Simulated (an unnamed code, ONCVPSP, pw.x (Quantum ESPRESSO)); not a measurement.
## From atom to crystal: ONCV potential for C (Z = 6)

- Element: carbon (C)
- Generator: ONCVPSP 4.0.1.1 (patched build)
- Type: optimised norm-conserving Vanderbilt (ONCV)
- Functional: PBE
- Relativity: scalar-relativistic
- Frozen core: [He]
- Valence charge: 4
- Reference configuration: 2s2 2p0.5 (charge +1.5)
- Partial waves: 2s: rc 0.90 bohr, ncon 3, nbas 6, qcut 8.9 1/bohr, local; 2p: rc 2.50 bohr, ncon 4, nbas 8, qcut 5.7 1/bohr, 3 projectors, debl 1.5 Ha; d scattering state at 0.26 Ha: rc 1.90 bohr, ncon 3, nbas 7, qcut 5.5 1/bohr, 2 projectors, debl 3.2 Ha
- Local potential: the s channel
- Core correction: Teter function fitted to the true core (icmod 2), fcfact 0.75

Crystal test: fcc C in pw.x 7.5, no spin, 18³ k-points, Fermi–Dirac smearing 0.01 Ry, cutoffs 65/260 Ry. The reference is all-electron LAPW (unnamed code) with the same functional, mesh and smearing; V0 and B0 come from Birch–Murnaghan fits to the pressures at five volumes. Errors are pseudo minus all-electron; Δ is the rms difference of the E(V) curves that follow from these fits, minima aligned, over ±6 % about the mean V0. Mesh and smearing are coarse, so the numbers serve the comparison and aren't converged zero-temperature values; the lattice is a test structure that the element need not adopt.

```csv
V (Å³/atom),P all-electron (GPa),P pseudo (GPa)
7.083,5.44,-8.01
7.270,1.19,-11.13
7.456,-2.58,-13.90
7.642,-5.94,-16.35
7.829,-8.92,-18.51
```

All-electron: a0 = 3.083 Å (V0 = 7.33 Å³/atom), B0 = 151.8 GPa.

Pseudopotential: mean pressure error (GPa): -11.42. The pressure does not cross zero within the volumes sampled, so no fit is given. The largest radius (2.50 bohr) exceeds half the bond length (2.07 bohr), so the spheres overlap, which is one possible source of error among others. This is a poor potential for the solid.

Question: At the middle volume, how do free energy and pressure move when the wave cutoff is lowered (ecutrho kept at four times it)?

Answer:

| cutoff (Ry) | shift of F (meV/atom) | shift of P (GPa) |
| --- | --- | --- |
| 29 | +372.6 | -18.61 |
| 39 | +83.7 | -8.05 |
| 52 | +6.5 | -1.09 |

The run at the middle volume (195 k-points, 8 iterations) took about 19 s on one core of a shared host (Neoverse-N1, 64 threads, 124 GiB, load 57).
